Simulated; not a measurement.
## Structures of ZnH₂: which is lowest?

Plane-wave DFT with scalar-relativistic PAW potentials, cutoff 420 eV, Γ-centred meshes chosen by cell and gap, Gaussian smearing with energies taken to zero width. Every cell was relaxed (cell and atoms) in a run of its own, within the symmetry of its start. Functional: PBE.

Relaxed structures (starts from databases or built by putting these elements on another compound's sites):
A. P3_221, 9 atoms in the computed cell, a = 4.889 Å, c = 5.314 Å; sites (symmetry × multiplicity) Zn .2. × 3, H 1 × 6; start: built
B. R-3m, 3 atoms in the computed cell, a = 2.791 Å, c = 15.864 Å; sites (symmetry × multiplicity) Zn -3m × 3, H 3m × 6; start: built

Question: Rank them by energy. Could pressure change the order?

Answer:
| structure | group | E − E(lowest) (meV/atom) | V (Å³/atom) | gap on mesh (eV) |
| --- | --- | --- | --- | --- |
| A | P3_221 | 0.0 | 12.22 | 3.32 |
| B | R-3m | 178 | 11.89 | 2.30 |

A is lowest, 178 meV/atom under B. The two lowest differ in volume by under 3 %, too little for a first-order estimate of what pressure does to that pair (other pairs aren't weighed here); with rigid cells even 3 % in favour of the higher one would need about 78 GPa. Other structures may lie lower than all of these, and vibrations aren't counted.

Of two timed runs behind this (PBE cell relaxation; inputs of 3 to 9 atoms), the shorter took 23 s of wall time and the longer 60 s, on one thread of Intel Xeon Platinum 8259CL (Skylake/Cascade Lake). Launch command: `dft run input.yaml --threads 1 --pin off --max-ram 2560MiB --backend cpu --events-out ev --progress --plain --runs-dir out`. The hosts were shared, so the times are rough. The program was a development build.
